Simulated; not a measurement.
input.yaml

```yaml
crystal:
  lattice:
    - [3.0734509393, 0.0, 0.0]
    - [0.0, 3.0734509393, 0.0]
    - [0.0, 0.0, 3.0734509393]
  atoms:
    - { symbol: Lu, position: [0.0, 0.0, 0.0] }
hamiltonian:
  xc: pbe
  pseudopotentials:
    kind: paw
    paw:
      Lu: "pseudopotentials/Lu.paw"
basis:
  ecutwfc: 420
  fft_grid_basis: typed
kpoints:
  mp_grid: { grid: [11, 11, 11], shift: [0, 0, 0] }
magnetization:
  spin_polarized: false
scf:
  occupations: { method: fermi_dirac, width: 0.1 }
  lower_state_search: "off"
output:
  stress: true
```

Terminal output

```
Engine: dft, x86_64-unknown-linux-gnu
Pseudopotentials: kind: paw
Pseudopotential: Lu, paw, valence charge 25, recommended cutoff 420 eV (normal) 
Functional definition: PBE
  parameter kappa = 0.804
  parameter beta = 0.06672455060314922
  exchange = pbe_x(kappa = kappa, mu = beta*pi^2/3)
  correlation = pbe_c(beta = beta)
Crystal: 1 atoms, lattice volume = 29.032 Å³
Basis set: ecut = 420 eV, 587 PW (Γ)
Bands: 17, of which v1, the nominal top of the filled ones, is band 13 counted from 1 (12 counted from 0)
Symmetry: 48 space group operations
Space group: Pm-3m (ITA 221), of the structure as read, at distance tolerance 3.1e-5 Å
k-points: 56 of 1331
Non-local potential: Lu, projectors of the file, l = 0: 3, l = 1: 2, l = 2: 2, l = 3: 3
PAW form: soft (Blöchl's): semilocal exchange-correlation on the pseudo side does not see the compensation charge
PAW one-centre angular grid: Lu, 590 points (default); XC on 64 Gauss nodes
Initial density: superposition of atomic densities (neutral atoms: chi_scale 0, normalization atom), corrected by the library's trained network
Initial wavefunctions: pseudopotential atomic-orbital guess
Functional: x = pbe(κ = 0.804, μ = 0.2195149727645171), c = pbe(β = 0.06672455060314922)
SCF iter   1: F=—  HF=-14731.557300 eV  |F-HF|=—  |Δ(HF+E_count)|=         —  Δρ=2.18e-3  dr2=1.76e-3  ethr=1.77e-3  ⟨swp⟩=5.2  Hψ=5318  notcnv=0
SCF iter   2: F=—  HF=-14731.554339 eV  |F-HF|=—  |Δ(HF+E_count)|=   2.96e-3  Δρ=2.20e-3  dr2=1.08e-3  ethr=7.04e-6  ⟨swp⟩=3.6  Hψ=2885  notcnv=0
SCF iter   3: F=—  HF=-14731.553206 eV  |F-HF|=—  |Δ(HF+E_count)|=   1.13e-3  Δρ=7.88e-4  dr2=1.95e-4  ethr=4.32e-6  ⟨swp⟩=2.4  Hψ=1780  notcnv=0
SCF iter   4: F=—  HF=-14731.553121 eV  |F-HF|=—  |Δ(HF+E_count)|=   8.56e-5  Δρ=1.09e-4  dr2=2.73e-6  ethr=7.78e-7  ⟨swp⟩=2.8  Hψ=1844  notcnv=0
SCF iter   5: F=—  HF=-14731.553119 eV  |F-HF|=—  |Δ(HF+E_count)|=   1.46e-6  Δρ=5.74e-5  dr2=4.73e-7  ethr=1.09e-8  ⟨swp⟩=2.3  Hψ=1807  notcnv=0
SCF iter   6: F=-14731.553118 eV  HF=-14731.553118 eV  |F-HF|=6.04e-9  |Δ(HF+E_count)|=   7.77e-7  Δρ=4.85e-6  dr2=2.16e-9  ethr=4.00e-10  ⟨swp⟩=6.8  Hψ=5110  notcnv=0
SCF 1 converged in 6 iterations: F = -14731.553118 eV  dr2 = 2.16e-9
SCF converged after 6 iterations
Free energy (F): -14731.553118 eV
Harris-Foulkes:  -14731.553118 eV  (|F-HF|=6.04e-9)
Internal energy: -14731.493568 eV  (E = F + TS)
E sigma→0 (E₀):  -14731.523343 eV
Entropy (-TS):   -0.059551 eV (-59.551 meV/atom)
Fermi energy:    13.745632 eV
--- Per-component energies (eV) ---
  E_band       = -8.856922
  E_kinetic    = 419.656703
  E_local      = -6864.348524  (includes V_loc(G=0)·N_el)
  E_nonlocal   = 577.592785
  E_hartree    = 2882.908563
  E_xc         = -218.103871
  E_vxc        = -258.212968  (∫ρ·V_xc dr)
  E_paw        = -7375.066144  (= ΣΔE_a)
  E_vpaw       = 350.637690  (= ΣTr[D̂ρ^β])
  E_aug_tail   = 0.000034  (compensation charges beyond the density's cutoff)
  E_ewald      = -4154.133113
  E_smearing   = -0.059551  (= −TS)
  E_closure    = 0.000000  (closes the sum)
  Σ components = -14731.553118   (vs F -14731.553118, Δ=0.00e0)
--- Stress (GPa, compression-positive) ---
        4.479410       0.000000       0.000000
       -0.000000       4.479410       0.000000
        0.000000       0.000000       4.479410
  P = ⅓ Tr σ = 4.4794 GPa (44.794 kbar)
```

Launched by

```sh
dft run input.yaml --threads 1 --pin off --max-ram 3584MiB --backend cpu --events-out ev --progress --plain --runs-dir out
```

On 1 thread of Intel(R) Xeon(R) Platinum 8259CL CPU @ 2.50GHz (Skylake/Cascade Lake) (shared host) this took about 2.7 s of wall time and 2.7 s of CPU time.
